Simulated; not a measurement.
All numbers below come from DFT PBE, scalar-relativistic, plane waves, PAW. All cells share a 420 eV cutoff and Γ-centred k meshes spaced at most about 0.3 Å⁻¹ (about 0.25 or finer for metals, 2π included). Collinear spin in cells that started with moments and kept them past the coarse steps, no spin elsewhere.

Each of these unrelaxed guesses is relaxed in cell and atoms within its symmetry. A guess keeps its type if space group and coordination stay and the shape of the cell changes little (axis ratios within about 15 %, angles within 6°); the volume may change.

1. Li4Se3

```cif
data_structure
_symmetry_space_group_name_H-M 'P-43m'
_symmetry_Int_Tables_number 215
_cell_length_a 5.1819
_cell_length_b 5.1819
_cell_length_c 5.1819
_cell_angle_alpha 90.000
_cell_angle_beta 90.000
_cell_angle_gamma 90.000
_cell_volume 139.15
loop_
_atom_site_label
_atom_site_type_symbol
_atom_site_symmetry_multiplicity
_atom_site_Wyckoff_symbol
_atom_site_fract_x
_atom_site_fract_y
_atom_site_fract_z
_atom_site_occupancy
Li1 Li 4 e 0.75000 0.75000 0.75000 1
Se1 Se 3 d 0.00000 0.00000 0.50000 1
```

2. Ti2Tl (collinear spin from parallel moments)

```cif
data_structure
_symmetry_space_group_name_H-M 'Fm-3m'
_symmetry_Int_Tables_number 225
_cell_length_a 5.8942
_cell_length_b 5.8942
_cell_length_c 5.8942
_cell_angle_alpha 90.000
_cell_angle_beta 90.000
_cell_angle_gamma 90.000
_cell_volume 204.78
loop_
_atom_site_label
_atom_site_type_symbol
_atom_site_symmetry_multiplicity
_atom_site_Wyckoff_symbol
_atom_site_fract_x
_atom_site_fract_y
_atom_site_fract_z
_atom_site_occupancy
Ti1 Ti 8 c 0.25000 0.75000 0.75000 1
Tl1 Tl 4 a 0.00000 0.00000 0.00000 1
```

3. LiB6

```cif
data_structure
_symmetry_space_group_name_H-M 'R-3:H'
_symmetry_Int_Tables_number 148
_cell_length_a 5.4155
_cell_length_b 5.4155
_cell_length_c 10.2610
_cell_angle_alpha 90.000
_cell_angle_beta 90.000
_cell_angle_gamma 120.000
_cell_volume 260.61
loop_
_atom_site_label
_atom_site_type_symbol
_atom_site_symmetry_multiplicity
_atom_site_Wyckoff_symbol
_atom_site_fract_x
_atom_site_fract_y
_atom_site_fract_z
_atom_site_occupancy
Li1 Li 3 a 0.00000 0.00000 0.00000 1
B1 B 18 f 0.29274 0.30987 0.12300 1
```

Question: Which guesses survive the relaxation?

Answer: Guesses 1 and 2 keep their type.

```json
{"guess": "1", "kept": "yes", "start group": "P-43m", "end group": "P-43m", "V start (Å³/atom)": "19.9", "V end": "30.6", "b/a and c/a, end over start": "1.00, 1.00", "nearest neighbours start": "Li 3, Se 4", "nearest neighbours end": "Li 3, Se 4"}
{"guess": "2", "kept": "yes", "start group": "Fm-3m", "end group": "Fm-3m", "V start (Å³/atom)": "17.1", "V end": "23.1", "b/a and c/a, end over start": "1.00, 1.00", "nearest neighbours start": "Ti 4, Tl 8", "nearest neighbours end": "Ti 4, Tl 8"}
{"guess": "3", "kept": "no", "start group": "R-3", "end group": "R-3m", "V start (Å³/atom)": "12.4", "V end": "7.7", "b/a and c/a, end over start": "-", "nearest neighbours start": "B 4, Li 6", "nearest neighbours end": "B 3, Li 12"}
```

Neighbours count within 15 % of an atom's shortest distance; end groups are read at 0.02 Å (0.05 Å in metals).

Spin–orbit coupling, which can matter for Tl, is left out. A magnetic state wasn't ruled out in cells without spin, among them Li4Se3 P-43m, LiB6 R-3m. Another magnetic order may lie lower. Cells relaxed within their symmetry can be saddle points.

Run times: 3 of the runs behind this (PBE cell relaxation; inputs of 3 to 7 atoms) took 49 s to 2.5 min of wall time each, on one thread of various AMD EPYC and Arm Neoverse processors. Launch command of the longest: `dft run input.yaml --threads 1 --pin off --max-ram 2048MiB --backend cpu --events-out ev --progress --plain --runs-dir out`. The hosts were shared with other jobs. The program was a development build.
